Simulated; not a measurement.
Method: DFT PBE, scalar-relativistic, plane waves, PAW. All cells share a 420 eV cutoff and Γ-centred k meshes spaced at most about 0.3 Å⁻¹ (about 0.25 or finer for metals, 2π included). Spin is collinear.

Temperature and zero-point effects are left out.

Two forms of MoBr₅ were relaxed alike.

A. (parallel moments up to 0.7 μB)

```yaml
crystal:
  lattice:
    - [3.47345, -9.64075, 0.00000]
    - [3.47345, 9.64075, 0.00000]
    - [-0.05423, 0.00000, 6.38023]
  atoms:
    - { symbol: Mo, position: [0.10670, 0.89330, 0.50000] }
    - { symbol: Mo, position: [0.89330, 0.10670, 0.50000] }
    - { symbol: Br, position: [0.03550, 0.65946, 0.26120] }
    - { symbol: Br, position: [0.34053, 0.96450, 0.73880] }
    - { symbol: Br, position: [0.38470, 0.19313, 0.28353] }
    - { symbol: Br, position: [0.80687, 0.61530, 0.71647] }
    - { symbol: Br, position: [0.14167, 0.14167, 0.72246] }
    - { symbol: Br, position: [0.96450, 0.34053, 0.73880] }
    - { symbol: Br, position: [0.65946, 0.03550, 0.26120] }
    - { symbol: Br, position: [0.61530, 0.80687, 0.71647] }
    - { symbol: Br, position: [0.19313, 0.38470, 0.28353] }
    - { symbol: Br, position: [0.85833, 0.85833, 0.27754] }
```

B. (parallel moments up to 0.7 μB)

```yaml
crystal:
  lattice:
    - [-5.39143, 5.39143, 2.63008]
    - [5.39143, -5.39143, 2.63008]
    - [5.39143, 5.39143, -2.63008]
  atoms:
    - { symbol: Mo, position: [0.00000, 0.00000, 0.00000] }
    - { symbol: Br, position: [0.83848, 0.83848, 0.67695] }
    - { symbol: Br, position: [0.16152, 0.16152, 0.32305] }
    - { symbol: Br, position: [0.83848, 0.16152, 0.00000] }
    - { symbol: Br, position: [0.16152, 0.83848, 0.00000] }
    - { symbol: Br, position: [0.50000, 0.50000, 0.00000] }
```

Question: Which would you expect to be lower, and how large is the difference?

Answer: A is lower, by 130 meV/atom. A has space group C2/m (No. 12), 35.6 Å³/atom and no gap on its mesh; B has space group I4/mmm (No. 139), 51.0 Å³/atom and no gap. Counting Br atoms around Mo (those within 1.25 times the shortest such distance or 1.15 times the sum of covalent radii, 1.27 where that leaves under three; a plus sign parts nearer from farther groups), A has Mo 4+2 and B has Mo 6. In A, Mo has 4 Br at 2.42–2.46 Å and 2 Br at 2.68 Å; around Br on a site of symmetry 1 lies 1 Mo at 2.42 Å; Br on a second site of symmetry 1 is surrounded by 1 Mo at 2.46 Å; 1 more site not described. In B, Mo is surrounded by 4 Br at 2.46 Å and 2 Br at 2.63 Å; Br on a site of symmetry m2m is surrounded by 1 Mo at 2.46 Å; Br on a site of symmetry 4/mmm has 2 Mo at 2.63 Å. Both come from invented guesses.

Weakly bound directions are ill-defined at this level, which has no dispersion term (C2/m, I4/mmm), and this can change margins and order among such cells. The magnetic state reached may not be the lowest. Cells relaxed within their symmetry can be saddle points. Some candidate types were left out of the draw beforehand, so a known form may be missing.
